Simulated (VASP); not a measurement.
# EuO (Fm-3m) in VASP: a series of runs

EuO is run at these levels: PBE+U, PBEsol+U; tasks: single point, relaxation of cell and atoms.

All numbers are computed with VASP 6.6.1; they aren't measurements. Logs are shortened: lines on timing, memory, paths and dates and some standing lists are left out, and cuts for length are marked.

## 1. The cell of the first run

It takes space group Fm-3m (No. 225, cubic). Conventional cell: a = 5.185 Å, b = 5.185 Å, c = 5.185 Å, α = 90.00°, β = 90.00°, γ = 90.00°. Eu (site symmetry m-3m) has 6 O at 2.59 Å within 3.4 Å. O (site symmetry m-3m) has 6 Eu at 2.59 Å within 3.4 Å.

## 2. Single point, PBE+U, collinear spin, ferromagnetic start

INCAR

```
SYSTEM = EuO
  PREC = Accurate
  ENCUT = 520
  EDIFF = 1E-6
  ISMEAR = -1
  SIGMA = 0.05
  LREAL = .False.
  LASPH = .True.
  NELM = 150
  ALGO = Normal
  ISIF = 2
  LWAVE = .False.
  LCHARG = .False.
  ISPIN = 2
  MAGMOM = 7 0
  LORBIT = 11
  LMAXMIX = 6
  LDAU = .True.
  LDAUTYPE = 2
  LDAUL = 3 -1
  LDAUU = 6.9 0
  LDAUJ = 0 0
  LDAUPRINT = 1
  GGA = PE
  NBANDS = 22
```

KPOINTS

```
Automatic mesh
0
Gamma
  9 9 9
  0 0 0
```

POSCAR

```
EuO
1.0
    0.0000000000      2.5925599970      2.5925599970
    2.5925599970      0.0000000000      2.5925599970
    2.5925599970      2.5925599970      0.0000000000
Eu O
1 1
Direct
    0.0000000000      0.0000000000      0.0000000000
    0.5000000000      0.5000000000      0.5000000000
```

Potentials or basis: VASP PAW PBE potentials, release 64 (Eu, O).

Command:

```sh
$ cat potpaw_PBE.64/Eu/POTCAR potpaw_PBE.64/O/POTCAR > POTCAR
$ mpirun -np 1 vasp_std > vasp.out
```

OUTCAR:

```text
SYSTEM = EuO
   PREC = Accurate
   ENCUT = 520
   EDIFF = 1E-6
   ISMEAR = -1
   LREAL = .False.
   LASPH = .True.
   NELM = 150
   ISIF = 2
   ISPIN = 2
   LORBIT = 11
   GGA = PE

 ion  position               nearest neighbor table
   1  0.000  0.000  0.000-   2 2.59   2 2.59   2 2.59   2 2.59   2 2.59   2 2.59
   2  0.500  0.500  0.500-   1 2.59   1 2.59   1 2.59   1 2.59   1 2.59   1 2.59

  LATTYP: Found a face centered cubic cell.
 ALAT       =     5.1851199940

  Lattice vectors:

 A1 = (   0.0000000000,   2.5925599970,   2.5925599970)
 A2 = (   2.5925599970,   0.0000000000,   2.5925599970)
 A3 = (   2.5925599970,   2.5925599970,   0.0000000000)

Analysis of symmetry for initial positions (statically):
=====================================================================
 Subroutine PRICEL returns:
 Original cell was already a primitive cell.

 Routine SETGRP: Setting up the symmetry group for a
 face centered cubic supercell.

 Subroutine GETGRP returns: Found 48 space group operations
 (whereof 48 operations were pure point group operations)
 out of a pool of 48 trial point group operations.

The static configuration has the point symmetry O_h .

Analysis of symmetry for dynamics (positions and initial velocities):
=====================================================================
 Subroutine PRICEL returns:
 Original cell was already a primitive cell.

 Routine SETGRP: Setting up the symmetry group for a
 face centered cubic supercell.

 Subroutine GETGRP returns: Found 48 space group operations
 (whereof 48 operations were pure point group operations)
 out of a pool of 48 trial point group operations.

The dynamic configuration has the point symmetry O_h .

Analysis of structural, dynamic, and magnetic symmetry:
=====================================================================
 Subroutine PRICEL returns:
 Original cell was already a primitive cell.

 Routine SETGRP: Setting up the symmetry group for a
 face centered cubic supercell.

 Subroutine GETGRP returns: Found 48 space group operations
 (whereof 48 operations were pure point group operations)
 out of a pool of 48 trial point group operations.

The overall configuration has the point symmetry O_h .

 Subroutine INISYM returns: Found 48 space group operations
 (whereof 48 operations are pure point group operations),
 and found     1 'primitive' translations

----------------------------------------------------------------------------------------

                                     Primitive cell

  volume of cell :      34.8511

  direct lattice vectors                    reciprocal lattice vectors
     0.000000000  2.592559997  2.592559997    -0.192859568  0.192859568  0.192859568
     2.592559997  0.000000000  2.592559997     0.192859568 -0.192859568  0.192859568
     2.592559997  2.592559997  0.000000000     0.192859568  0.192859568 -0.192859568

[... 113 lines left out ...]
   LHFCALC =     F    Hartree Fock is set to
   AEXX    =    0.0000 exact exchange contribution
   IVDW    =     0    specifies the selected vdW correction
   LEPSILON=     F    determine dielectric tensor
   LRPA    =     F    only Hartree local field effects (RPA)
 spin polarized calculation
  energy-cutoff  :      520.00
  volume of cell :       34.85
 maximum number of plane-waves:       955
   NGX = 13   NGY = 13   NGZ = 13

atom =   1  type =  1  l = 3

 onsite density matrix

spin component  1

  0.9771 -0.0000 -0.0000  0.0000 -0.0000  0.0000 -0.0000
 -0.0000  0.9680  0.0000 -0.0000  0.0000  0.0000  0.0000
 -0.0000  0.0000  0.9772  0.0000  0.0000 -0.0000  0.0000
  0.0000 -0.0000  0.0000  0.9771 -0.0000 -0.0000 -0.0000
 -0.0000  0.0000  0.0000 -0.0000  0.9772  0.0000  0.0000
  0.0000  0.0000 -0.0000 -0.0000  0.0000  0.9772 -0.0000
 -0.0000  0.0000  0.0000 -0.0000  0.0000 -0.0000  0.9771

spin component  2

  0.0030  0.0000  0.0014  0.0000  0.0000 -0.0000  0.0000
  0.0000  0.0001 -0.0000  0.0000  0.0000 -0.0000 -0.0000
  0.0014 -0.0000  0.0023 -0.0000 -0.0000 -0.0000 -0.0000
  0.0000  0.0000 -0.0000  0.0041  0.0000  0.0000 -0.0000
  0.0000  0.0000 -0.0000  0.0000  0.0023 -0.0000 -0.0014
 -0.0000 -0.0000 -0.0000  0.0000 -0.0000  0.0012  0.0000
  0.0000 -0.0000 -0.0000 -0.0000 -0.0014  0.0000  0.0030

 occupancies and eigenvectors

  o =  0.0001  v =  0.0000  0.0000  0.0000  0.0000  0.0000  0.0000  0.0000  0.0000 -1.0000 -0.0000  0.0000 -0.0000 -0.0000 -0.0000      0.0000  0.0000  0.0000  0.0000  0.0000  0.0000  0.0000  0.0000  0.0000  0.0000  0.0000  0.0000  0.0000  0.0000
  o =  0.0012  v =  0.0000  0.0000  0.0000  0.0000  0.0000  0.0000  0.0000  0.6122  0.0000 -0.7904 -0.0000 -0.0159  0.0002 -0.0123      0.0000  0.0000  0.0000  0.0000  0.0000  0.0000  0.0000  0.0000  0.0000  0.0000  0.0000  0.0000  0.0000  0.0000
  o =  0.0012  v =  0.0000  0.0000  0.0000  0.0000  0.0000  0.0000  0.0000 -0.0123  0.0000  0.0159  0.0000 -0.7904 -0.0003 -0.6122      0.0000  0.0000  0.0000  0.0000  0.0000  0.0000  0.0000  0.0000  0.0000  0.0000  0.0000  0.0000  0.0000  0.0000
  o =  0.0012  v =  0.0000  0.0000  0.0000  0.0000  0.0000  0.0000  0.0000  0.0001  0.0000 -0.0002  0.0000  0.0003 -1.0000  0.0002      0.0000  0.0000  0.0000  0.0000  0.0000  0.0000  0.0000  0.0000  0.0000  0.0000  0.0000  0.0000  0.0000  0.0000
  o =  0.0041  v =  0.0000  0.0000  0.0000  0.0000  0.0000  0.0000  0.0000  0.7906  0.0000  0.6124  0.0003 -0.0039 -0.0000  0.0050      0.0000  0.0000  0.0000  0.0000  0.0000  0.0000  0.0000  0.0000  0.0000  0.0000  0.0000  0.0000  0.0000  0.0000
  o =  0.0041  v =  0.0000  0.0000  0.0000  0.0000  0.0000  0.0000  0.0000  0.0050  0.0000  0.0039 -0.0027  0.6124 -0.0000 -0.7906      0.0000  0.0000  0.0000  0.0000  0.0000  0.0000  0.0000  0.0000  0.0000  0.0000  0.0000  0.0000  0.0000  0.0000
  o =  0.0041  v =  0.0000  0.0000  0.0000  0.0000  0.0000  0.0000  0.0000 -0.0002  0.0000 -0.0002  1.0000  0.0017  0.0000 -0.0022      0.0000  0.0000  0.0000  0.0000  0.0000  0.0000  0.0000  0.0000  0.0000  0.0000  0.0000  0.0000  0.0000  0.0000
  o =  0.9680  v = -0.0000 -1.0000 -0.0000 -0.0000  0.0000  0.0000 -0.0000  0.0000  0.0000  0.0000  0.0000  0.0000  0.0000  0.0000      0.0000  0.0000  0.0000  0.0000  0.0000  0.0000  0.0000  0.0000  0.0000  0.0000  0.0000  0.0000  0.0000  0.0000
  o =  0.9771  v =  0.0047  0.0000  0.0037 -0.9999 -0.0054 -0.0000  0.0070  0.0000  0.0000  0.0000  0.0000  0.0000  0.0000  0.0000      0.0000  0.0000  0.0000  0.0000  0.0000  0.0000  0.0000  0.0000  0.0000  0.0000  0.0000  0.0000  0.0000  0.0000
  o =  0.9771  v =  0.0249 -0.0000  0.0193  0.0091 -0.6120  0.0000  0.7901  0.0000  0.0000  0.0000  0.0000  0.0000  0.0000  0.0000      0.0000  0.0000  0.0000  0.0000  0.0000  0.0000  0.0000  0.0000  0.0000  0.0000  0.0000  0.0000  0.0000  0.0000
  o =  0.9771  v = -0.7902  0.0000 -0.6121 -0.0057 -0.0193  0.0000  0.0249  0.0000  0.0000  0.0000  0.0000  0.0000  0.0000  0.0000      0.0000  0.0000  0.0000  0.0000  0.0000  0.0000  0.0000  0.0000  0.0000  0.0000  0.0000  0.0000  0.0000  0.0000
  o =  0.9772  v =  0.0004 -0.0000 -0.0005  0.0000  0.0121 -0.9999  0.0093  0.0000  0.0000  0.0000  0.0000  0.0000  0.0000  0.0000      0.0000  0.0000  0.0000  0.0000  0.0000  0.0000  0.0000  0.0000  0.0000  0.0000  0.0000  0.0000  0.0000  0.0000
  o =  0.9772  v =  0.6124 -0.0000 -0.7906 -0.0000  0.0030  0.0006  0.0023  0.0000  0.0000  0.0000  0.0000  0.0000  0.0000  0.0000      0.0000  0.0000  0.0000  0.0000  0.0000  0.0000  0.0000  0.0000  0.0000  0.0000  0.0000  0.0000  0.0000  0.0000
  o =  0.9772  v = -0.0023  0.0000  0.0030 -0.0000  0.7905  0.0153  0.6123  0.0000  0.0000  0.0000  0.0000  0.0000  0.0000  0.0000      0.0000  0.0000  0.0000  0.0000  0.0000  0.0000  0.0000  0.0000  0.0000  0.0000  0.0000  0.0000  0.0000  0.0000

 number of electron      23.0000000 magnetization       7.0000002

 Free energy of the ion-electron system (eV)
  ---------------------------------------------------
  ext. energy  EPLUGINS =         0.00000000
  ---------------------------------------------------
  free energy    TOTEN  =       -21.04734329 eV

  energy without entropy =      -21.04725382  energy(sigma->0) =      -21.04729856

 E-fermi :   3.4715     XC(G=0): -10.6159

 val. band max:        3.2359302824   @ k =   0.0000   0.0000   0.0000
 cond. band min:       3.6747292193   @ k =   0.4444   0.4444   0.0000
 fundamental gap:      0.4387989369
 Fermi energy:         3.4714528922

 spin component 1

 k-point     1 :       0.0000    0.0000    0.0000
  band No.  band energies     occupation
      1     -36.1057      1.00000
      2     -14.7202      1.00000
      3     -14.7202      1.00000
      4     -14.7202      1.00000
      5     -14.0255      1.00000
      6       0.5175      1.00000
[... 1193 lines left out ...]
     21      14.6941      0.00000
     22      15.6563      0.00000

 [... further k-points ...]

------------------------ aborting loop because EDIFF is reached ----------------------------------------

  FORCE on cell =-STRESS in cart. coord.  units (eV):
  Direction    XX          YY          ZZ          XY          YZ          ZX
  --------------------------------------------------------------------------------------
  -------------------------------------------------------------------------------------
  Total       -0.0447880     -0.0447880     -0.0447880     -0.0000000     -0.0000000      0.0000000
  in kB       -2.0589974     -2.0589974     -2.0589974     -0.0000000     -0.0000000      0.0000000
  external PRESSURE =      -2.0589974 kB  Pullay stress =       0.0000000 kB

 VOLUME and BASIS-vectors are now :
 -----------------------------------------------------------------------------
  energy-cutoff  :      520.00
  volume of cell :       34.85
      direct lattice vectors                 reciprocal lattice vectors
     0.000000000  2.592559997  2.592559997    -0.192859568  0.192859568  0.192859568
     2.592559997  0.000000000  2.592559997     0.192859568 -0.192859568  0.192859568
     2.592559997  2.592559997  0.000000000     0.192859568  0.192859568 -0.192859568

 POSITION                                       TOTAL-FORCE (eV/Angst)
 -----------------------------------------------------------------------------------
      0.00000      0.00000      0.00000        -0.000000     -0.000000     -0.000000
      2.59256      2.59256      2.59256         0.000000      0.000000      0.000000
 -----------------------------------------------------------------------------------
    total drift:                                0.000000      0.000000      0.000000

  FREE ENERGIE OF THE ION-ELECTRON SYSTEM (eV)
  ---------------------------------------------------
  free  energy   TOTEN  =       -21.0473432941 eV

  energy  without entropy=      -21.0472538237  energy(sigma->0) =      -21.04729856

 total charge

# of ion       s       p       d       f       tot
--------------------------------------------------
    1        2.032   5.804   0.283   6.838  14.957
    2        1.554   3.399   0.000   0.000   4.954
--------------------------------------------------
tot          3.586   9.203   0.283   6.838  19.910

 magnetization (x)

# of ion       s       p       d       f       tot
--------------------------------------------------
    1       -0.015  -0.115   0.060   6.809   6.739
    2       -0.004  -0.085   0.000   0.000  -0.090
--------------------------------------------------
tot         -0.019  -0.200   0.060   6.809   6.649
```

It took 45 s on 1 thread of Intel Xeon Platinum 8488C (Sapphire Rapids), shared host; peak memory 0.21 GiB.

What came out:

* Free energy: -21.0473 eV
* Pressure: -0.2 GPa
* Band gap on the k mesh: 0.44 eV (least direct gap 0.62 eV)
* Net moment: 7.00 μB per cell
* Site moments: Eu +6.74; O -0.09 μB
* Valence electrons inside the program's atomic spheres: Eu 14.96; O 4.95

Eigenvalues of the final occupation matrices:
```tsv
site	spin	trace	eigenvalues
site 1 f	1	6.83	0.97 0.98 0.98 0.98 0.98 0.98 0.98
site 1 f	2	0.02	0.00 0.00 0.00 0.00 0.00 0.00 0.00
```

Caveat: spin-orbit coupling is left out, which moves the levels of the heavy elements; an odd mesh through Γ misses points on the zone boundary, where band edges can lie; a cell with one magnetic atom can't hold antiferromagnetic order, which such compounds often take. The state reached can hang on the start; a lower one may exist.

(Part 1 of 2 ends here.)
